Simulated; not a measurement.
A crystal relaxed with r2SCAN in a plane-wave code has space group R3m:H (No. 160) and a = 3.695 Å, c = 18.390 Å.

```tsv
atom	site	x	y	z
Xx	3a	0.0000	0.0000	0.0019
Ga	3a	0.3333	0.6667	0.1674
As	3a	0.3333	0.6667	0.2998
As	3a	0.0000	0.0000	0.1143
```

With r2SCAN the gap is 0.61 eV and direct, at Γ. HSE06 gives a direct gap of 1.08 eV at Γ. The lowest empty level at F lies only 29 meV higher, so the place of the conduction bottom isn't settled. PBE gives a direct gap of 0.36 eV at Γ. Meshes: r2SCAN 8×8×8, HSE06 6×6×6, PBE 8×8×8.

**Question.** Which element is Xx?
A. Al
B. Tl
C. In
D. B

**Answer.** D. Xx is B: an ordered 4-atom cell of GaBAs2 on the zincblende lattice (R3m). Around B lie 4 As at 2.07–2.23 Å; around Ga lie 4 As at 2.35–2.44 Å; around As lie 3 B at 2.23 Å and 1 Ga at 2.44 Å; around As lie 1 B at 2.07 Å and 3 Ga at 2.35 Å.

No spin polarisation. The prototype was imposed, so other structures may be more stable.

Spin-orbit coupling is left out.

Run times: 6 timed runs behind this (inputs of 4 atoms) took 9.1 s to 4.8 min of wall time each (median 57 s), on 2 threads of Arm Neoverse V2. Among them: PBE band structure, 9.1 s; HSE06 single point, 4.8 min. This isn't a like-for-like benchmark. The hosts were shared with other jobs. The program was a development build.
